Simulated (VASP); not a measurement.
Si49H20, a slab with vacuum:

```xyz
69
Lattice="7.6806 7.6806 0.0000 -7.6806 7.6806 0.0000 0.0000 0.0000 23.4276" Properties=species:S:1:pos:R:3 pbc="T T T"
Si    2.8420    7.6810    9.6035
Si    1.0121   11.4932    9.6015
Si   -6.9216    7.6813   10.0389
Si    1.0119    3.8685    9.6013
Si    3.2482   11.5465   10.2707
Si   -4.5203    7.6802   10.0129
Si    3.2477    3.8154   10.2690
Si    0.5988    7.6808   10.3068
Si    3.7175    9.7127    8.8417
Si    0.0881   13.4789    8.7991
Si    0.0879    1.8828    8.7989
Si    0.0852    5.8733    8.8562
Si   -3.9734    5.7110    8.8344
Si   -3.9724    9.6497    8.8347
Si    3.7172    5.6492    8.8408
Si    0.0854    9.4883    8.8561
Si    5.7307    9.6047    7.5909
Si   -5.7407    5.7766    7.3102
Si   -5.7402    9.5847    7.3107
Si    1.8988    5.7567    7.3202
Si   -1.9392    5.7607    7.6188
Si   -1.9387    9.6008    7.6185
Si    5.7309    5.7569    7.5908
Si    1.8993    9.6049    7.3204
Si    5.7250    7.6808    6.1969
Si    1.9273   11.5287    6.0166
Si   -5.7809    7.6807    5.9891
Si    1.9273    3.8325    6.0168
Si   -1.9073    3.8476    6.1999
Si   -1.9503    7.6806    6.2120
Si   -1.9072   11.5140    6.1999
Si    1.8832    7.6809    6.0112
Si    3.8453    7.6807    4.7456
Si   -0.0277   11.5220    4.7457
Si    7.6136    7.6807    4.7441
Si   -0.0276    3.8392    4.7458
Si   -3.7974    3.8427    4.7513
Si   -3.8181    7.6806    4.7393
Si   -3.7974   11.5186    4.7513
Si   -0.0702    7.6806    4.7487
Si    3.8403    9.6007    3.4089
Si    0.0000   13.4410    3.4089
Si    0.0000    1.9201    3.4089
Si    0.0000    5.7604    3.4089
Si   -3.8403    5.7604    3.4089
Si   -3.8403    9.6007    3.4089
Si    3.8403    5.7604    3.4089
Si    0.0000    9.6007    3.4089
Si   -3.7607    7.6777   12.2378
H     5.0174    9.6007    2.5000
H     2.6632    9.6007    2.5000
H     1.1771   13.4410    2.5000
H    -1.1771   13.4410    2.5000
H     1.1771    1.9201    2.5000
H    -1.1771    1.9201    2.5000
H     1.1771    5.7604    2.5000
H    -1.1771    5.7604    2.5000
H    -2.6632    5.7604    2.5000
H    -5.0174    5.7604    2.5000
H    -2.6632    9.6007    2.5000
H    -5.0174    9.6007    2.5000
H     5.0174    5.7604    2.5000
H     2.6632    5.7604    2.5000
H     1.1771    9.6007    2.5000
H    -1.1771    9.6007    2.5000
H    -3.0303    8.9513   12.5199
H    -4.9103    7.5618   13.1864
H    -2.8373    6.5221   12.4539
H    -7.4898    7.6812   11.4282
```

The cell was built by a generator and needn't be a form met in nature.

Base run:

```yaml
Program: VASP 6.6.1
Functional: RPBE
Dispersion: D3(BJ)
Potentials_or_basis: VASP PAW PBE potentials, release 64 (Si, H)
Cutoff: 400 eV
k_mesh: 1 × 1 × 1
Occupations: gaussian, width 0.05 eV
Spin: no spin polarisation
```

Its results: band gap on the k mesh 0.53 eV, direct; largest force 0.469 eV/Å.

Task: After a change of settings the same cell gave: band gap on the k mesh 1.04 eV, direct; largest force 0.579 eV/Å. Which change was it?
A. functional from RPBE to rev-vdW-DF2; dispersion from D3(BJ) to none
B. functional from RPBE to HSE06; further incar settings from LREAL = Auto; ALGO = Fast; EDIFF = 1e-07; NBANDS = 148; ISYM = 0 to LREAL = Auto; ALGO = Damped; EDIFF = 1e-07; NBANDS = 148; ISYM = 0
C. dispersion from D3(BJ) to none
D. functional from RPBE to optB86b-vdW; dispersion from D3(BJ) to none

Result: B.

Caveats: the PAW data sets were made with another functional, which shifts forces and pressure a little.

Runs at the PBE level aren't shown here.

Time and hardware: 6 timed runs behind this (inputs of 69 atoms) needed 94 s to 11 min of wall time each (median 4.2 min), on 8 MPI ranks of Intel Xeon 6975P-C (Granite Rapids). Among them: RPBE+D3(BJ) single point, 1.7 min; RPBE single point, 1.9 min; optB86b-vdW single point, 6.5 min; rev-vdW-DF2 single point, 7.3 min; HSE06+D3(BJ) single point, 11 min. Launch command: `mpirun -np 8 vasp_gam > vasp.out`. The times give a sense of scale, and aren't a controlled comparison. The hosts were shared with other jobs, which can slow a run.
